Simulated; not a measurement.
## 6 guesses for Ga2SeS3 and where they end

The calculation used DFT PBE, scalar-relativistic, plane waves, PAW. Settings: cutoff 420 eV, Γ-centred meshes spaced at most about 0.3 Å⁻¹, and about 0.25 Å⁻¹ or finer for metals (2π included), Gaussian smearing. No spin polarisation in the final relaxations.

Each guess was relaxed in cell and atoms at zero pressure, within the symmetry of its start. These are static total energies at zero pressure. Coordination counts S or Se atoms around Ga (for each partner element, those within 1.25 times its shortest distance or 1.15 times the sum of covalent radii, where it is the nearest in units of that sum or under 1.3; a plus sign parts groups by distance over the sum of covalent radii; the shortest distance is added where it exceeds 1.18 times the sum of covalent radii).

| guess | made from | start group | V start (Å³/atom) | end group | V end (Å³/atom) | coordination at the end | gap on mesh (eV) | E over the lowest end (meV/atom) |
| --- | --- | --- | --- | --- | --- | --- | --- | --- |
| 1 | Y2AlCo3 type | R-3m | 23.4 | R-3m | 21.3 | Ga 3 | 0 | 0 |
| 2 | Mg3HgAu2 type | P4/mmm | 21.2 | P4/mmm | 17.5 | Ga 8 from 2.7 Å | 0 | 240 |
| 3 | CeAl2Pt3 type | P6/mmm | 21.9 | P6/mmm | 20.2 | Ga 6 | 0 | 146 |
| 4 | random cell | P6/mmm | 26.7 | ? | ? | ? | ? | ? |
| 5 | La2CuSi3 type | P-6m2 | 24.2 | P-6m2 | 20.8 | Ga 9 from 3.0 Å | 0 | 324 |
| 6 | random cell | P4/mmm | 26.3 | P4/mmm | 28.3 | Ga 1+4 | 0 | 50 |

Guess 4 as it starts:

```
Ga Se S
1.0
     4.82290    0.00000    0.00000
    -2.41145    4.17676    0.00000
     0.00000    0.00000    7.94812
Ga Se S
2 1 3
Direct
  0.33333 0.66667 0.00000
  0.66667 0.33333 0.00000
  0.00000 0.00000 0.50000
  0.00000 0.00000 0.21903
  0.00000 0.00000 0.78097
  0.00000 0.00000 0.00000
```

Question: Fill in the missing row: what does this guess relax into, and where does it rank?

Answer: It ends in space group P6/mmm (No. 191), with a = 5.006 Å, c = 9.369 Å, 33.9 Å³/atom and no gap. It lies 0.44 eV/atom over the lowest end, above guess 5 and so the highest of the set. Counting S or Se atoms around Ga, this end has Ga 3 from 2.9 Å and the lowest (guess 1) has Ga 3. This end holds S–S units of three or more atoms (shortest 2.41 Å); in the lowest (guess 1) the shortest S–S distance is 3.48 Å.

```yaml
crystal:
  lattice:
    - [5.00574, 0.00000, 0.00000]
    - [-2.50287, 4.33510, 0.00000]
    - [0.00000, 0.00000, 9.36930]
  atoms:
    - { symbol: Ga, position: [0.33333, 0.66667, 0.00000] }
    - { symbol: Ga, position: [0.66667, 0.33333, 0.00000] }
    - { symbol: Se, position: [0.00000, 0.00000, 0.50000] }
    - { symbol: S, position: [0.00000, 0.00000, 0.25692] }
    - { symbol: S, position: [0.00000, 0.00000, 0.74308] }
    - { symbol: S, position: [0.00000, 0.00000, 0.00000] }
```

Formation energies are uncorrected and refer to the elements' standard structures at the same level.

Question: Is the lowest end bound against the elements?

Answer: No: its formation energy is +0.04 eV/atom. It can't be a ground state, since the elements alone are lower.

A magnetic state wasn't ruled out in cells without spin, among them P6/mmm at 20.2 Å³/atom, P6/mmm at 33.9 Å³/atom. The reference forms of S and Se are held partly by dispersion forces, which this level lacks. Cells relaxed within their symmetry can be saddle points. A lower structure may well exist outside this small set. Some structure types and database cells were kept out of the candidates from the start, so a known form may be missing.

Cost: 6 of the runs behind this (PBE cell relaxation; inputs of 6 atoms) needed 26 s to 2.4 min of wall time each (median 92 s), on one thread of Arm Neoverse V2. Launch command: `dft run input.yaml --threads 1 --pin off --max-ram 2560MiB --backend cpu --events-out ev --progress --plain --runs-dir out`. The hosts were shared, so the times are rough. The program was a development build.
